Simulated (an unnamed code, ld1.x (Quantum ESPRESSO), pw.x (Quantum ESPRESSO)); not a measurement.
**From atom to crystal: TM potential for carbon (C)**

```json
{
 "Element": "C",
 "Generator": "ld1.x (Quantum ESPRESSO) 7.5",
 "Type": "norm-conserving Troullier–Martins (Kleinman–Bylander form)",
 "Functional": "PBE",
 "Relativity": "scalar-relativistic",
 "Frozen core": "[He]",
 "Valence charge": "4",
 "Reference configuration": "2s2 2p2",
 "Partial waves": "2s (bound): rc 1.05 bohr; 2p (bound): rc 2.60 bohr; 3d channel at 0.35 Ry: rc 2.30 bohr",
 "Local potential": "all-electron potential smoothed inside 1.20 bohr (lloc = -1)",
 "Core correction": "Bessel-smoothed model core inside 0.75 bohr"
}
```

Atomic tests: cutoffs needed: 35 Ry and 90 Ry (the cutoffs (Ry, on a coarse ladder) from which the occupation-weighted sum of valence levels, in a spherical-Bessel basis at the reference potential, stays within 10 and 1 mRy of its value at 400 Ry); ghost test: no extra level below or beside the all-electron valence levels (s, p, d, f tested) (spherical-Bessel basis up to 400 Ry, 20 bohr box); configuration tests: 1 of 7 tests not solved or not reliable.

Crystal test: sc C in pw.x 7.5, no spin, 18³ k-points, Fermi–Dirac smearing 0.01 Ry, cutoffs 110/440 Ry. The reference is all-electron LAPW (unnamed code) with the same functional, mesh and smearing; V0 and B0 come from Birch–Murnaghan fits to the pressures at five volumes. Errors are pseudo minus all-electron; Δ is the rms difference of the E(V) curves that follow from these fits, minima aligned, over ±6 % about the mean V0. Mesh and smearing are coarse, so the numbers serve the comparison and aren't converged zero-temperature values; the lattice is a test structure that the element need not adopt.

```json
{"V (Å³/atom)": "5.160", "P all-electron (GPa)": "31.71", "P pseudo (GPa)": "8.30"}
{"V (Å³/atom)": "5.296", "P all-electron (GPa)": "20.87", "P pseudo (GPa)": "1.08"}
{"V (Å³/atom)": "5.432", "P all-electron (GPa)": "11.16", "P pseudo (GPa)": "-5.53"}
{"V (Å³/atom)": "5.568", "P all-electron (GPa)": "2.49", "P pseudo (GPa)": "-11.56"}
{"V (Å³/atom)": "5.704", "P all-electron (GPa)": "-5.20", "P pseudo (GPa)": "-17.02"}
```

All-electron: a0 = 1.777 Å (V0 = 5.61 Å³/atom), B0 = 325.5 GPa.

Pseudopotential: mean pressure error (GPa): -17.15; a0 (Å): 1.745; a0 error (%): -1.77; B0 error (%): -18.1; Δ (meV/atom): 19.7. The largest radius (2.60 bohr) exceeds half the bond length (1.66 bohr), so the spheres overlap, which is one possible source of error among others. This is a poor potential for the solid. Atomic configuration tests: 1 of 7 tests not solved or not reliable.

Question: At the middle volume, how do free energy and pressure move when the wave cutoff is lowered (ecutrho kept at four times it)?

Answer:

```tsv
cutoff (Ry)	shift of F (meV/atom)	shift of P (GPa)
50	+33.1	+0.34
66	+28.3	-0.99
88	+8.3	-0.84
```

Input at the middle volume:

```
&control
  calculation='scf', prefix='x', pseudo_dir='./', outdir='./tmp', tstress=.true., disk_io='none'
/
&system
  ibrav=0, nat=1, ntyp=1, ecutwfc=110, ecutrho=440, nbnd=9,
  occupations='smearing', smearing='fd', degauss=0.01
/
&electrons
  conv_thr=1e-09, mixing_beta=0.4, electron_maxstep=70
/
ATOMIC_SPECIES
C 1.0 C.UPF
CELL_PARAMETERS angstrom
  1.75786932 0.00000000 0.00000000
  0.00000000 1.75786932 0.00000000
  0.00000000 0.00000000 1.75786932
ATOMIC_POSITIONS crystal
C 0.0000 0.0000 0.0000
K_POINTS automatic
18 18 18 0 0 0
```

```bash
pw.x < C.scf.in > C.scf.out
```

Lines of the output:

```
Message from routine setup:
     using ibrav=0 with symmetry is DISCOURAGED, use correct ibrav instead
     lattice parameter (alat)  =       3.3219  a.u.
     unit-cell volume          =      36.6570 (a.u.)^3
     number of electrons       =         4.00
     number of Kohn-Sham states=            9
     kinetic-energy cutoff     =     110.0000  Ry
     charge density cutoff     =     440.0000  Ry
     scf convergence threshold =      1.0E-09
     Exchange-correlation= PBE
     number of k points=   220  Fermi-Dirac smearing, width (Ry)=  0.0100
     iteration #  1     ecut=   110.00 Ry     beta= 0.40
     total energy              =     -11.79015320 Ry
     estimated scf accuracy    <       0.00747029 Ry
     iteration #  2     ecut=   110.00 Ry     beta= 0.40
     total energy              =     -11.79049051 Ry
     estimated scf accuracy    <       0.00260323 Ry
     iteration #  3     ecut=   110.00 Ry     beta= 0.40
     total energy              =     -11.79052921 Ry
     estimated scf accuracy    <       0.00000673 Ry
     iteration #  4     ecut=   110.00 Ry     beta= 0.40
     total energy              =     -11.79052966 Ry
     estimated scf accuracy    <       0.00000056 Ry
     iteration #  5     ecut=   110.00 Ry     beta= 0.40
     total energy              =     -11.79052968 Ry
     estimated scf accuracy    <          5.9E-09 Ry
     iteration #  6     ecut=   110.00 Ry     beta= 0.40
     total energy              =     -11.79052968 Ry
     estimated scf accuracy    <          1.2E-09 Ry
     iteration #  7     ecut=   110.00 Ry     beta= 0.40
     the Fermi energy is    15.2388 ev
!    total energy              =     -11.79052968 Ry
     estimated scf accuracy    <          1.7E-11 Ry
     smearing contrib. (-TS)   =      -0.00142042 Ry
     The total energy is F=E-TS. E is the sum of the following terms:
     one-electron contribution =       5.74963366 Ry
     hartree contribution      =       0.33557735 Ry
     xc contribution           =      -4.20838367 Ry
     ewald contribution        =     -13.66593659 Ry
     convergence has been achieved in   7 iterations
          total   stress  (Ry/bohr**3)                   (kbar)     P=      -55.26
     Message from routine punch:
     Nothing written, as per user request (disk_io='none')
```

The run at the middle volume (220 k-points, 7 iterations) took about 13 s on one core of a shared host (Neoverse-V1, 32 threads, 247 GiB, load 20).
